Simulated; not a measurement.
## Structure optimisation: cobalt, omega (AlB2-type)

These are results of DFT, revPBE, plane waves (420 eV) with PAW, scalar-relativistic, not measurements. (PAW data from PBE, frozen cores regenerated.)

k-point mesh 9×9×13, Fermi-Dirac smearing 0.1 eV, no spin polarisation. Cell and atoms relax.

Starting structure:

```yaml
crystal:
  lattice:
    - [3.9701439143, 0.0, 0.0]
    - [-1.9850719572, 3.4382454865, 0.0]
    - [0.0, 0.0, 2.4336982195]
  atoms:
    - { symbol: Co, position: [0.0, 0.0, 0.0] }
    - { symbol: Co, position: [0.3333333333, 0.6666666667, 0.5] }
    - { symbol: Co, position: [0.6666666667, 0.3333333333, 0.5] }
hamiltonian:
  xc: revpbe
  pseudopotentials:
    kind: paw
    paw:
      Co: "pseudopotentials/Co.paw"
basis:
  ecutwfc: 420
  fft_grid_basis: typed
kpoints:
  mp_grid: { grid: [9, 9, 13], shift: [0, 0, 0] }
magnetization:
  spin_polarized: false
scf:
  occupations: { method: fermi_dirac, width: 0.1 }
relax:
  max_steps: 60
  f_tol: 0.01
  cell: {}
```

Q: The pressure at the start is -6.0 GPa. By how much does the volume change?

A: From 11.07 to 10.76 Å³ per atom, -2.8 %. The final cell has a = 3.932 Å, c = 2.411 Å (c/a = 0.613).

Q: How much energy does the relaxation gain?

A: 6.1 meV per atom.

Spin polarisation is off here; a magnetic state may lie lower.

The revPBE relaxation behind this (3 atoms in its input) needed 7 s of wall time on 2 threads of Intel Xeon 6975P-C (Granite Rapids). The host was shared, and the program was a development build.
